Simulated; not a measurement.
All numbers below come from an electronic-structure code, DFT PBE, scalar-relativistic, plane waves, PAW. Settings: cutoff 420 eV, Γ-centred meshes spaced at most about 0.3 Å⁻¹, and about 0.25 Å⁻¹ or finer for metals (2π included), Gaussian smearing. No spin polarisation.

All energies are static (0 K, no zero-point motion).

**Question.** Order these relaxed structures of MgZn2Te3 by energy, lowest first, with the energy over the lowest of them.
A.

```xyz
6
Lattice="-2.0590 2.0590 8.8480 2.0590 -2.0590 8.8480 2.0590 2.0590 -8.8480" Properties=species:S:1:pos:R:3 pbc="T T T"
Mg    0.0000    0.0000    8.8480
Zn    0.0000    0.0000   14.7379
Zn    0.0000    0.0000    2.9582
Te    0.0000    0.0000    0.0000
Te    0.0000    0.0000   11.8284
Te    0.0000    0.0000    5.8677
```

B.

```xyz
6
Lattice="4.4395 0.0000 0.0000 -2.2198 3.8447 0.0000 0.0000 0.0000 10.9405" Properties=species:S:1:pos:R:3 pbc="T T T"
Mg    0.0000    2.5632    3.6609
Zn    0.0000    0.0000   10.8815
Zn    2.2198    1.2816    7.3535
Te    0.0000    0.0000    2.6199
Te    2.2198    1.2816   10.0276
Te    0.0000    2.5632    6.4837
```

**Answer.** B (0 meV/atom), A (227 meV/atom). Forms: B P3m1; A I4/mmm. Counting Te atoms around Mg and Zn (those within 1.25 times the shortest such distance or 1.15 times the sum of covalent radii, 1.27 where that leaves under three): B has Mg 4, Zn 4; A has Mg 6, Zn 6. Both come from invented guesses. Shaken at random and relaxed again, B came back.

These runs have no spin–orbit coupling, which can matter for Te. Cells without such a test can be saddle points. Some structure types and database cells were kept out of the candidates from the start, so a known form may be missing.
